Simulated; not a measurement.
MoSe2 in the 3R-MoS2 structure, relaxed with r2SCAN+rVV10 in a plane-wave code. Space group R3m (No. 160), trigonal; a = 3.308 Å, c = 19.599 Å in the conventional setting, 20.64 Å³ an atom. Around Mo lie 6 Se at 2.53 Å; around Se lie 3 Mo at 2.53 Å.

The axes x, y and z are those of this cell:
```
Mo Se
1.0
     1.65416    0.95503    6.53312
    -1.65416    0.95503    6.53312
     0.00000   -1.91005    6.53312
Mo Se
1 2
Direct
  0.99998 0.99998 0.99998
  0.41783 0.41783 0.41783
  0.24886 0.24886 0.24886
```

Unstrained: The PBE gap is indirect, 0.904 eV (T to Γ–S₀ (0.55 of the way from Γ)), below the direct gap of 1.460 eV at k = (-0.163, 0.163, -1/2). With r2SCAN the valence top lies at T and the conduction bottom at Γ–S₀ (0.55 of the way from Γ), 1.020 eV higher; the smallest vertical gap, at k = (-0.163, 0.163, -1/2), is 1.553 eV. HSE06 gives an indirect gap of 1.408 eV, from T to Γ–S₀ (0.55 of the way from Γ); the least direct gap is 1.896 eV at k = (1/6, -1/2, -1/6). Meshes: PBE 10×10×10, r2SCAN 10×10×10, HSE06 6×6×6. Strains are changes of length per length. After each strain the atoms were relaxed again with r2SCAN+rVV10 within the symmetry that the strain leaves, so tilts or polar shifts that break it weren't tested; points keep the names that they have in the unstrained zone. The cell comes from a prototype generator: it can be a known phase or a hypothetical one. Spin polarisation is off.

(1) Apply biaxial -2.11 % in x and y, z held. How far does the gap move, against the unstrained cell?

Results:

(1) PBE: the gap goes from 0.904 to 0.932 eV (+0.028 eV). r2SCAN: the gap goes from 1.020 to 1.056 eV (+0.036 eV). HSE06: the gap goes from 1.408 to 1.435 eV (+0.027 eV).

The runs are scalar-relativistic, without spin-orbit coupling.

Where an edge lies off the special points, it is a point of the mesh or the k point where a search put PBE's edge or least direct gap, reused for the other functionals, whose own edges may lie a little apart.

Coordinates of k points refer to the reciprocal vectors of the primitive cell of the runs.

Wall time of the runs with 3 atoms in the input: PBE single point (2 runs), 2.6 to 6.1 s each; r2SCAN single point (2 runs), 3.9 to 20 s each; HSE06 single point (2 runs), 66 s to 2.4 min each. They ran on 4 threads of AMD EPYC 9R45 (Zen 5) or Arm Neoverse V1. Launch command of the longest: `dft run input.yaml --threads 4 --pin off --max-ram 3686MiB --backend cpu --events-out ev --progress --plain --runs-dir out`. The times give a sense of scale, and aren't a controlled comparison. The hosts were shared, so the times are rough. The program was a development build.
